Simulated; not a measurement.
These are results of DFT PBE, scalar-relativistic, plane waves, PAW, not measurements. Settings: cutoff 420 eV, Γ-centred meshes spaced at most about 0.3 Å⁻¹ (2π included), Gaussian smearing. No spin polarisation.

These are static total energies at zero pressure.

Two relaxed structures of Zn5S3O2:

A.

```yaml
crystal:
  lattice:
    - [-1.81468, 9.08891, 2.52083]
    - [1.81468, -9.08891, 2.52083]
    - [1.81468, 9.08891, -2.52083]
  atoms:
    - { symbol: Zn, position: [0.78204, 0.09636, 0.68568] }
    - { symbol: Zn, position: [0.41068, 0.09636, 0.31432] }
    - { symbol: Zn, position: [0.06913, 0.16890, 0.90022] }
    - { symbol: Zn, position: [0.58871, 0.08871, 0.50000] }
    - { symbol: Zn, position: [0.26869, 0.16890, 0.09978] }
    - { symbol: S, position: [0.67932, 0.87824, 0.80108] }
    - { symbol: S, position: [0.87744, 0.87744, 0.00000] }
    - { symbol: S, position: [0.07716, 0.87824, 0.19892] }
    - { symbol: O, position: [0.27880, 0.87342, 0.40538] }
    - { symbol: O, position: [0.46804, 0.87342, 0.59462] }
```

B.

```yaml
crystal:
  lattice:
    - [-1.82473, 1.82473, 12.49371]
    - [1.82473, -1.82473, 12.49371]
    - [1.82473, 1.82473, -12.49371]
  atoms:
    - { symbol: Zn, position: [0.69309, 0.69309, 0.00000] }
    - { symbol: Zn, position: [0.11451, 0.11451, 0.00000] }
    - { symbol: Zn, position: [0.50000, 0.50000, 0.00000] }
    - { symbol: Zn, position: [0.88549, 0.88549, 0.00000] }
    - { symbol: Zn, position: [0.30691, 0.30691, 0.00000] }
    - { symbol: S, position: [0.05731, 0.55731, 0.50000] }
    - { symbol: S, position: [0.44269, 0.94269, 0.50000] }
    - { symbol: S, position: [0.25000, 0.75000, 0.50000] }
    - { symbol: O, position: [0.84628, 0.34628, 0.50000] }
    - { symbol: O, position: [0.65372, 0.15372, 0.50000] }
```

Question: Which would you expect to be lower, and how large is the difference?

Answer: A is lower, by 15 meV/atom. A has S and O ordered on zinc blende sites, space group Imm2 (No. 44), 16.6 Å³/atom and a gap of 0.70 eV on its mesh; B has S and O ordered on zinc blende sites, space group I-4m2 (No. 119), 16.6 Å³/atom and a gap of 0.85 eV. Counting O or S atoms around Zn (for each partner element, those within 1.25 times its shortest distance or 1.15 times the sum of covalent radii, where it is the nearest in units of that sum or under 1.3), A and B both have Zn 4. Origin: A, invented, then shaken at random and relaxed again; B, invented. Shaken at random and relaxed again, B came back.

Kohn–Sham gaps at this level usually fall short of measured ones. Cells without such a test can be saddle points.
